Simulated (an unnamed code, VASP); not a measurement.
Fe in VASP and in the unnamed code

```
Fe
1.0
     0.00000    1.73788    1.73788
     1.73788    0.00000    1.73788
     1.73788    1.73788    0.00000
Fe
1
Direct
  0.00000 0.00000 0.00000
```

Alike in both runs: functional RPBE; k mesh 15 × 15 × 15; occupations fermi-dirac, width 0.1 eV; no spin polarisation.

The unnamed code relaxed the structure, and its values are those at the end. VASP's run is a single point on that final structure, the one shown.

```csv
,VASP,unnamed code
version,VASP 6.6.1,unnamed code
potentials or method,"VASP PAW PBE potentials, release 64 (Fe)","plane waves (420 eV) with PAW, scalar-relativistic"
plane-wave cutoff (eV),520,420
valence electrons in the cell,8,16
```

The unnamed code gave:

```
pressure (GPa) : 0.0
```

Task: What did VASP give for the same quantities?

Result: Pressure (GPa): -0.5.

With one functional, cell and mesh, what is left measures potentials, basis and numerics. The two sets of potentials don't hold the same shells in valence.

Caveats: the PAW data sets were made with another functional, which shifts forces and pressure a little (VASP); the run has no spin polarisation. Spin polarisation is off, so any magnetic state and its effect on volume and gap are missing.

How long it took:

- unnamed code: 5.1 s of wall time on 2 threads of an Arm Neoverse V1.

Each run was timed once on a shared host, so it is rough. The unnamed code's time covers its whole relaxation, of 7 steps. The unnamed code was a development build.
